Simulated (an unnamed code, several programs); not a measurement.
CsH (zincblende), relaxed with r2SCAN in the unnamed code (plane waves, PAW): the symmetry is F-43m (No. 216, cubic); a = 6.990 Å in the conventional setting, 42.70 Å³ an atom. Around Cs lie 4 H at 3.03 Å; around H lie 4 Cs at 3.03 Å. The cell was then scaled with its shape and fractional coordinates held. Note: simulated data, non-magnetic, for a generated structure that need not be the stable one.

```
V (Å³/atom)  E (meV/atom)
     40.136          3.64
     42.698          0.00
     43.979          0.64
     45.260          2.65
```

**Question.** Pass a cubic E = c₀ + c₁u + c₂u² + c₃u³, with u = V − 43.018 Å³, through these points.

**Answer.** c₀ = 0.02, c₁ = +0.214, c₂ = 0.464, c₃ = -0.0161 (meV and Å³).

**Question.** Where is the minimum, and what bulk modulus follows?

**Answer.** dE/du = 0 at u = -0.228, so V₀ = 42.79 Å³. B = V₀ d²E/dV² = 42.79 × (2c₂ + 6c₃u) = 42.79 × 0.949 = 41 meV/Å³, and 1 meV/Å³ is 0.16022 GPa: 7 GPa. A third-order Birch-Murnaghan fit to all five points gives 42.79 Å³ and 6 GPa.

**Question.** Predict the energy and the pressure at the withheld volume, 41.417 Å³.

**Answer.** With u = -1.601: E ≈ 0.93 meV and P = −dE/dV ≈ +0.22 GPa. The run gives 0.92 meV and, from its stress, +0.22 GPa.

Timing: 5 of the runs behind this (r2SCAN single point; inputs of 2 atoms) needed 1.9 to 2.2 s of wall time each (median 2.1 s), on 2 threads of Arm Neoverse V2. Launch command: `dft run input.yaml --threads 2 --pin off --max-ram 2764MiB --backend cpu --events-out ev --progress --plain --runs-dir out`. The hosts were shared, so the times are rough. The unnamed code was a development build.
